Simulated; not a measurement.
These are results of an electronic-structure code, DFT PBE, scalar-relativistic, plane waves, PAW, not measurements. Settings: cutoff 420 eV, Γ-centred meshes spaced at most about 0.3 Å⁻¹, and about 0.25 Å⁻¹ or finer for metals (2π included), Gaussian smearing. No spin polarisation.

All energies are static (0 K, no zero-point motion).

Compare these two cells of Cu3SbP4, each relaxed at this level.

A.

```
CELL_PARAMETERS angstrom
3.85047 0.00000 0.00000
-1.92523 3.33460 0.00000
0.00000 0.00000 12.45732
ATOMIC_POSITIONS crystal
Cu 0.00000 0.00000 0.20497
Cu 0.33333 0.66667 0.06247
Cu 0.33333 0.66667 0.44805
Sb 0.00000 0.00000 0.74255
P 0.00000 0.00000 0.02013
P 0.00000 0.00000 0.39696
P 0.33333 0.66667 0.62973
P 0.33333 0.66667 0.25514
```

B.

```
CELL_PARAMETERS angstrom
5.37988 0.00000 0.00000
0.00000 5.37988 0.00000
0.00000 0.00000 5.37988
ATOMIC_POSITIONS crystal
Cu 0.50000 0.50000 0.00000
Cu 0.50000 0.00000 0.50000
Cu 0.00000 0.50000 0.50000
Sb 0.00000 0.00000 0.00000
P 0.27155 0.27155 0.27155
P 0.27155 0.72845 0.72845
P 0.72845 0.27155 0.72845
P 0.72845 0.72845 0.27155
```

Question: Which would you expect to be lower, and how large is the difference?

Answer: B is lower, by 64 meV/atom. A has space group P3m1 (No. 156), 20.0 Å³/atom and no gap on its mesh; B has space group P-43m (No. 215), 19.5 Å³/atom and no gap. Counting P atoms around Cu and Sb (those within 1.25 times the shortest such distance or 1.15 times the sum of covalent radii; a slash parts the counts of unlike sites), A has Cu 4/5, Sb 3 and B has Cu 4, Sb 4. Even the lower one lies +0.10 eV/atom against the reference forms of the elements (uncorrected), so neither is stable at this level. Both come from invented guesses.

Weakly bound directions are ill-defined at this level, which has no dispersion term (P3m1), and this can change margins and order among such cells. These runs have no spin–orbit coupling, which can matter for Sb. Cells relaxed within their symmetry can be saddle points.
